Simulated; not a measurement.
All numbers below come from DFT PBE, scalar-relativistic, plane waves, PAW. Cutoff 420 eV, Γ-centred meshes of about 0.25 Å⁻¹ or finer for metals and 0.3 Å⁻¹ for insulators (2π included), Gaussian smearing. Collinear spin where magnetic atoms keep a moment.

These are static total energies at zero pressure.

Two forms of Ca3CrSe4 were relaxed alike.

A. (ferromagnetic moments up to 3.6 μB)

```yaml
crystal:
  lattice:
    - [4.05193, 0.00000, 0.00000]
    - [-2.02596, 3.50907, 0.00000]
    - [0.00000, 0.00000, 13.86395]
  atoms:
    - { symbol: Ca, position: [0.00000, 0.00000, 0.50000] }
    - { symbol: Ca, position: [0.00000, 0.00000, 0.23805] }
    - { symbol: Ca, position: [0.00000, 0.00000, 0.76195] }
    - { symbol: Cr, position: [0.00000, 0.00000, 0.00000] }
    - { symbol: Se, position: [0.33333, 0.66667, 0.89780] }
    - { symbol: Se, position: [0.33333, 0.66667, 0.36885] }
    - { symbol: Se, position: [0.66667, 0.33333, 0.10220] }
    - { symbol: Se, position: [0.66667, 0.33333, 0.63115] }
```

B. (ferromagnetic moments up to 3.8 μB)

```yaml
crystal:
  lattice:
    - [5.82125, 0.00000, 0.00000]
    - [0.00000, 5.82125, 0.00000]
    - [0.00000, 0.00000, 5.82125]
  atoms:
    - { symbol: Ca, position: [0.00000, 0.50000, 0.50000] }
    - { symbol: Ca, position: [0.50000, 0.00000, 0.50000] }
    - { symbol: Ca, position: [0.50000, 0.50000, 0.00000] }
    - { symbol: Cr, position: [0.00000, 0.00000, 0.00000] }
    - { symbol: Se, position: [0.50000, 0.00000, 0.00000] }
    - { symbol: Se, position: [0.00000, 0.50000, 0.00000] }
    - { symbol: Se, position: [0.00000, 0.00000, 0.50000] }
    - { symbol: Se, position: [0.50000, 0.50000, 0.50000] }
```

Task: Which is lower in energy, and by how much?

Result: B is lower, by 30 meV/atom. A has space group P-3m1 (No. 164), 24.6 Å³/atom and no gap on its mesh; B has Ca and Cr ordered on rock salt sites, space group Pm-3m (No. 221), 24.7 Å³/atom and no gap. In A, around Ca on a site of symmetry -3m lie 6 Se at 2.96 Å and 2 Ca at 3.63 Å; Cr has 6 Se at 2.74 Å and 2 Ca at 3.30 Å; Se on its first site has 3 Cr at 2.74 Å and 3 Ca at 3.00 Å; 2 more sites not described. In B, Ca is surrounded by 6 Se at 2.91 Å; Cr is surrounded by 6 Se at 2.91 Å; Se on a site of symmetry 4/mmm has 2 Cr at 2.91 Å and 4 Ca at 2.91 Å; 1 more site not described. Both come from trial cells of a structure search.

The k mesh leaves some 4 meV/atom of noise in the energy of each metallic cell. No Hubbard U is applied to the 3d shell of Cr. The magnetic state reached may not be the lowest. With atoms moved at random, B came back. A had no clear such test and can be a saddle point. Some structure types and database cells were kept out of the candidates from the start, so a known form may be missing.

Wall times, where recorded: PBE phonon run, 6.4 min on 3 threads; PBE cell relaxation (2 runs, 8 atoms), 2.8 to 12 min each on one thread. They ran on Intel Xeon at 2.7 GHz. Launch command of the longest: `dft run input.yaml --threads 1 --pin off --max-ram 2560MiB --backend cpu --events-out ev --progress --plain --runs-dir out`. Each time covers all that its run computed. The hosts were shared, and the program was a development build.
